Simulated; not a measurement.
This guess for Ge7P is about to be relaxed.

```
CELL_PARAMETERS angstrom
3.97500 2.29497 6.50000
-3.97500 2.29497 6.50000
0.00000 -4.58993 6.50000
ATOMIC_POSITIONS crystal
Ge 0.56250 0.56250 0.56250
Ge 0.43750 0.93750 0.43750
Ge 0.06250 0.56250 0.06250
Ge 0.06250 0.06250 0.56250
Ge 0.56250 0.06250 0.06250
Ge 0.43750 0.43750 0.93750
Ge 0.93750 0.43750 0.43750
Ge 0.93750 0.93750 0.43750
Ge 0.43750 0.93750 0.93750
Ge 0.93750 0.43750 0.93750
Ge 0.56250 0.06250 0.56250
Ge 0.43750 0.43750 0.43750
Ge 0.06250 0.56250 0.56250
Ge 0.56250 0.56250 0.06250
P 0.92000 0.92000 0.92000
P 0.08000 0.08000 0.08000
```

The calculation used DFT PBE, scalar-relativistic, plane waves, PAW. Cutoff 420 eV, Gaussian smearing, Γ-centred meshes. Cell and atoms relax first on a coarse mesh, the cell is then made exact in the group found at 0.06 to 0.08 Å, and last on a converged mesh; the steps can't lower the symmetry of their start. No spin polarisation.

A guess keeps its type if space group and coordination stay and the shape of the cell changes little (axis ratios within about 15 %, angles within 6°); the volume may change.

Q: Does it keep its structure type, or change into something else?

A: It keeps its type. The symmetry stays R-3m (No. 166). The volume per atom grows by 7.0 %, from 22.2 to 23.8 Å³. The shortest distance goes from 2.34 Å (Ge–P) to 2.39 Å (Ge–P). The ratio c/a of the conventional cell changes by a factor of 1.05. Counting neighbours within 15 % of an atom's shortest distance, the start has Ge 4, P 3 and the end Ge 4, P 3.

The last run used a 6×6×6 mesh for its 16-atom cell and Gaussian smearing of 0.10 eV. A structure relaxed within its symmetry needn't be a true minimum. Another cell of the same search, in P-3m1, lies 28 meV/atom lower, so this cell isn't the stable form at this level.

Timing: 3 of the runs behind this (PBE cell relaxation; inputs of 16 atoms) needed 54 s to 5.9 min of wall time each, on one thread of Intel Xeon 6975P-C (Granite Rapids). Launch command: `dft run input.yaml --threads 1 --pin off --max-ram 2560MiB --backend cpu --events-out ev --progress --plain --runs-dir out`. The hosts were shared, so the times are rough. The program was a development build.
